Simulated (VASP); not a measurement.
Crystal: DyN.

```
CELL_PARAMETERS angstrom
0.00000 2.70092 2.70092
2.70092 0.00000 2.70092
2.70092 2.70092 0.00000
ATOMIC_POSITIONS crystal
Dy 0.00000 0.00000 0.00000
N 0.25000 0.25000 0.25000
```

The cell comes from a database or a generator and needn't be the stable form of this composition.

Base run:

```yaml
Program: VASP 6.6.1
Functional: LDA
Potentials_or_basis: VASP PAW PBE potentials, release 64 (Dy, N)
Cutoff: 520 eV
k_mesh: 6 × 6 × 6
Occupations: gaussian, width 0.05 eV
Spin: collinear spin, ferromagnetic start
Starting_moments: "[5.0, 0.0] μB"
Hubbard_terms: Dy f U = 7 eV
```

Its results: band gap on the k mesh none (metal or under the smearing width); pressure -10.8 GPa; net moment 5.00 μB per cell; site moments Dy +4.71; N +0.15 μB.

Q: The run is repeated on the same cell with these changes: hubbard terms from Dy f U = 7 eV to Dy f U = 5 eV; further incar settings from ALGO = Normal; EDIFF = 1e-06; NBANDS = 24 to ALGO = Normal; EDIFF = 1e-07; NBANDS = 24. What comes out?

A: Band gap on the k mesh none (metal or under the smearing width); pressure -14.1 GPa; net moment 5.00 μB per cell; site moments Dy +4.90; N +0.02 μB.

Caveats: the magnetic or orbital state may not be the lowest; the PAW data sets were made with another functional, which shifts forces and pressure a little; spin-orbit coupling is left out, which moves the levels of the heavy elements.

Timing: of two timed runs behind this (LDA+U single point; inputs of 2 atoms), the shorter took 2.3 min of wall time and the longer 2.8 min, on one MPI rank of AMD EPYC 7R43 (Zen 3). Launch command: `mpirun -np 1 vasp_std > vasp.out`. The hosts were shared with other jobs, which can slow a run.
